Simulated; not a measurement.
Method: DFT PBE, scalar-relativistic, plane waves, PAW. Settings: cutoff 420 eV, Γ-centred meshes spaced at most about 0.3 Å⁻¹, and about 0.25 Å⁻¹ or finer for metals (2π included), Gaussian smearing. No spin polarisation.

Each guess is relaxed in cell and atoms at zero pressure, on a coarse mesh first where it starts far from rest and then on a converged one. The steps can't lower the symmetry of the start, but it can rise. Energies are static (0 K, no zero-point motion).

Two unrelaxed guesses for Mo3As:

A.

Space group P6_3/mmc (No. 194). a = 6.006 Å, b = 6.006 Å, c = 4.775 Å, α = 90.00°, β = 90.00°, γ = 120.00°
| atom | site | symmetry | x | y | z |
| --- | --- | --- | --- | --- | --- |
| Mo | 6h | mm2 | 0.8334 | 0.6669 | 0.2500 |
| As | 2c | -6m2 | 0.3333 | 0.6667 | 0.2500 |

B.

Space group P6_3/mmc (No. 194). a = 5.870 Å, b = 5.870 Å, c = 4.678 Å, α = 90.00°, β = 90.00°, γ = 120.00°
```json
{"atom": "Mo", "site": "6h", "symmetry": "mm2", "x": "0.3252", "y": "0.1626", "z": "0.7500"}
{"atom": "As", "site": "2d", "symmetry": "-6m2", "x": "0.6667", "y": "0.3333", "z": "0.2500"}
```

Task: Where do they end, and which end is lower?

Result: Both fall into one structure. A: P6_3/mmc at 18.6 Å³/atom → P6_3/mmc (Ni3Sn (D0_19) type) at 15.4 Å³/atom; B: P6_3/mmc at 17.4 Å³/atom → P6_3/mmc (Ni3Sn (D0_19) type) at 15.4 Å³/atom. Conventional cell: a = 5.455 Å, c = 4.776 Å. Around Mo lie 8 Mo at 2.72–2.86 Å and 4 As at 2.73–2.86 Å; As is surrounded by 12 Mo at 2.73–2.86 Å.

```xyz
8
Lattice="5.4546 0.0000 0.0000 -2.7273 4.7238 0.0000 0.0000 0.0000 4.7763" Properties=species:S:1:pos:R:3 pbc="T T T"
Mo    2.7273    3.1473    1.1941
Mo   -1.3620    3.9355    3.5822
Mo    1.3620    3.9355    3.5822
Mo    1.3653    0.7883    1.1941
Mo    4.0892    0.7883    1.1941
Mo    0.0000    1.5765    3.5822
As    0.0000    3.1492    1.1941
As    2.7273    1.5746    3.5822
```

Ends held by symmetry can be saddle points. This end isn't the lowest form computed: that has the A15 type, space group Pm-3n (No. 223) and lies 136 meV/atom below it. Even the lowest of the cells shown lies +0.13 eV/atom against the elements. Some candidate types were left out of the draw beforehand, so a known form may be missing.
